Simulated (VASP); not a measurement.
# CNH₅: self-consistent run

CNH₅, molecule in box, 7 atoms in the cell. RevPBE; PAW potentials C, N, H (PBE set).

What the run is for: forces.

## Input

INCAR:
```
ALGO = Normal
EDIFF = 1E-6
EFERMI = MIDGAP
ENCUT = 720
GGA = RE
GGA_COMPAT = F
ISIF = 0
ISMEAR = 0
LASPH = T
LCHARG = F
LREAL = F
LWAVE = F
NBANDS = 22
NELM = 120
NELMDL = -8
PREC = Accurate
SIGMA = 0.03
```

KPOINTS:
```
k-points
0
Gamma
  1 1 1
```

POSCAR:
```
H5CN
1.0
   12.0000000000      0.0000000000      0.0000000000
    0.0000000000     11.0000000000      0.0000000000
    0.0000000000      0.0000000000     12.0000000000
C N H
1 1 5
Direct
    0.4492041700      0.4843545500      0.4870666700
    0.5554875000      0.5324727300      0.5247333300
    0.4066541700      0.4236272700      0.5461500000
    0.4614208300      0.4341454500      0.4094833300
    0.3928125000      0.5596000000      0.4684000000
    0.6093541700      0.4641545500      0.5416500000
    0.5458791700      0.5801909100      0.5995166600
```

Commands:
```
cat potpaw_PBE.64/C/POTCAR potpaw_PBE.64/N/POTCAR potpaw_PBE.64/H/POTCAR > POTCAR
mpirun -np 1 vasp_gam > vasp.out
```

## Result

- Gap on the mesh (eV): 4.578
- Fermi level (eV): -2.946

Levels at the zone centre (eV from the valence top there):

| 1 | 2 | 3 |
|---|---|---|
| -3.364 | 0.000 | 4.578 |

The largest force is 1.361 eV/A.

VASP 6.6.1 took 314 s on 1 core (Intel Xeon Platinum 8259CL @ 2.50GHz (Skylake/Cascade Lake)), a shared host.
